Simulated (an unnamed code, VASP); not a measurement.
MnAs: VASP beside the unnamed code

Contents of INCAR:

```
SYSTEM = MnAs
PREC = Accurate ; ENCUT = 520
EDIFF = 1E-7 ; ISMEAR = -1
SIGMA = 0.0712 ; LREAL = .False.
LASPH = .True. ; NELM = 150
ALGO = Normal ; ISIF = 2
LWAVE = .False. ; LCHARG = .False.
ISPIN = 2 ; MAGMOM = 4 0
LORBIT = 11 ; LMAXMIX = 4
LDAU = .True. ; LDAUTYPE = 2
LDAUL = 2 -1 ; LDAUU = 1.83 0
LDAUJ = 0 0 ; LDAUPRINT = 1
GGA = PE ; NBANDS = 20
```

KPOINTS

```
regular mesh
0
Gamma
  6 6 6
  0 0 0
```

Contents of POSCAR:

```
MnAs
1.0
    0.0000000000      2.6183033800      2.6183033800
    2.6183033800      0.0000000000      2.6183033800
    2.6183033800      2.6183033800      0.0000000000
Mn As
1 1
Direct
    0.0000000000      0.0000000000      0.0000000000
    0.5000000000      0.5000000000      0.5000000000
```

Input for the unnamed code:

```yaml
crystal:
  lattice:
    - [0.0, 2.61830338, 2.61830338]
    - [2.61830338, 0.0, 2.61830338]
    - [2.61830338, 2.61830338, 0.0]
  atoms:
    - { symbol: Mn, position: [0.0, 0.0, 0.0], spin: 4.0 }
    - { symbol: As, position: [0.5, 0.5, 0.5] }
kpoints:
  mp_grid: { grid: [6, 6, 6], shift: [0, 0, 0] }
magnetization:
  spin_polarized: true
scf:
  occupations: { method: fermi_dirac, width: 0.0712 }
hamiltonian:
  pseudopotentials: { kind: paw }
  xc: pbe
  hubbard:
    projectors: all-electron-ortho-atomic
    sites: [{ species: Mn, l: d, u_eff: 1.83 }]
basis:
  ecutwfc: 420
output:
  forces: true
  stress: true
  eigenvalues: true
```

The cell was built by a generator and needn't be a form met in nature.

Alike in both runs: task single point; functional PBE; k mesh 6 × 6 × 6; occupations fermi-dirac, width 0.0712 eV; collinear spin; Hubbard terms Mn d U = 1.83 eV.

```csv
,VASP,unnamed code
version,VASP 6.6.1,unnamed code
potentials or method,"VASP PAW PBE potentials, release 64 (Mn_pv, As)",PAW plane waves
plane-wave cutoff (eV),520,420
valence electrons in the cell,18,30
```

The unnamed code gave:

- gap on the k mesh at the Fermi level (eV): none
- pressure (GPa): 2.1
- net moment per atom (μB): 1.98
- size of the moment on the site where the two differ most (μB): 3.97

What did VASP give for the same quantities?

gap on the k mesh at the Fermi level (eV): none; pressure (GPa): 1.7; net moment per atom (μB): 1.97; size of the moment on the site where the two differ most (μB): 4.02.

Site moments also hang on the region over which each program counts them. The programs project onto different local orbitals, so the same U acts differently. A gap of «none» marks a metal or a gap that the smearing closes. The two sets of potentials don't hold the same shells in valence. The unnamed code warned: «filled_band_counts_differ_across_k_points».

Caveats: a cell with one magnetic atom can't hold antiferromagnetic order, which such compounds often take; the U is typed as a test and isn't derived for this compound. The state reached can hang on the start; a lower one may exist.
